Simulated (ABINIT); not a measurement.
Crystal: AlCl.

```xyz
2
Lattice="0.0000 2.8486 2.8486 2.8486 0.0000 2.8486 2.8486 2.8486 0.0000" Properties=species:S:1:pos:R:3 pbc="T T T"
Al    2.8486    2.8486    2.8486
Cl    0.0000    0.0000    0.0000
```

The cell was built by a generator and needn't be a form met in nature.

```yaml
Program: ABINIT 10.8.3 (patched build)
Task: relaxation of cell and atoms
Functional: LDA
Potentials_or_basis: PseudoDojo NC SR LDA v0.4.1 standard
Cutoff: 762 eV
k_mesh: 6 × 6 × 6
Occupations: fermi-dirac, width 0.05 eV
Spin: no spin polarisation
```

At the start: pressure 2.1 GPa; volume 23.12 Å³/atom.

Problem. How do energy, volume and symmetry change on relaxing?

Solution. Over 5 steps the energy falls by 10.0 meV/atom and the volume is 24.74 Å³/atom (+7.0 %); space group Fm-3m (No. 225, to 0.05 Å).

The path:
```
step  energy change (eV)  largest force (eV/Å)  pressure (GPa)  volume (Å³)
   1              0.0000                0.0000            2.13        46.23
   2             -0.0038                0.0000            1.89        46.53
   3             -0.0199                0.0000            0.16        49.17
   4             -0.0200                0.0000            0.02        49.44
   5             -0.0200                0.0000            0.00        49.48
```

Final structure:
```
CELL_PARAMETERS angstrom
0.00000 2.91384 2.91384
2.91384 0.00000 2.91384
2.91384 2.91384 0.00000
ATOMIC_POSITIONS crystal
Al 0.50000 0.50000 0.50000
Cl 0.00000 0.00000 0.00000
```

The LDA cell relaxation behind this (2 atoms in its input) needed 55 s of wall time on one thread of Arm Neoverse V1. Launch command: `abinit run.abi > log 2>&1`. The host was shared with other jobs.
